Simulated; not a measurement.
## GaAs2 (P-3m1)

Computed with DFT PBE, scalar-relativistic, plane waves, PAW.

Plane waves to 420 eV, a k mesh through Γ of 12×12×4 on the computed 6-atom cell and Gaussian smearing (0.10 eV); no spin polarisation.

The structure is relaxed at this level of theory with its symmetry kept, and needn't be the ground state of this composition.

```
Ga As
1.0
     3.93076    0.00000    0.00000
    -1.96538    3.40414    0.00000
     0.00000    0.00000   11.42514
Ga As
2 4
Cartesian
  0.0000 2.2694 0.9490
  1.9654 1.1347 10.4761
  1.9654 1.1347 6.3631
  0.0000 2.2694 5.0621
  1.9654 1.1347 1.8709
  0.0000 2.2694 9.5543
```

```json
{
  "Space group": "P-3m1 (No. 164)",
  "Volume per atom": "25.48 Å³",
  "Formation energy from the elements' standard states (uncorrected)": "-0.037 eV/atom",
  "Kohn–Sham band gap": "none (metal)",
  "Density of states at the Fermi level": "0.1 states/eV per cell",
  "Orbital (Löwdin) character within 0.5 eV of the Fermi level": "As 4p 72 %, As 4s 8 %, Ga 4s 8 %, Ga 4p 7 %",
  "Bader charge by site (e)": "Ga (2 in the cell) 0.57, As (2 in the cell) 0.00, As (2 in the cell) -0.57"
}
```

The cell holds layers, chains or molecules and no dispersion correction was added, so their binding is poorly described.

The cell was found from a proposed guess, not taken from experiment. Löwdin shares on free-atom orbitals overweight diffuse shells.

Wall time of the runs with 6 atoms in the input, where recorded: PBE cell relaxation (2 runs), 66 s to 3.2 min each; PBE single point, 2.7 min. They ran on one thread of Intel Xeon Platinum 8488C (Sapphire Rapids). The times give a sense of scale, and aren't a controlled comparison. The hosts were shared, so the times are rough. The program was a development build.
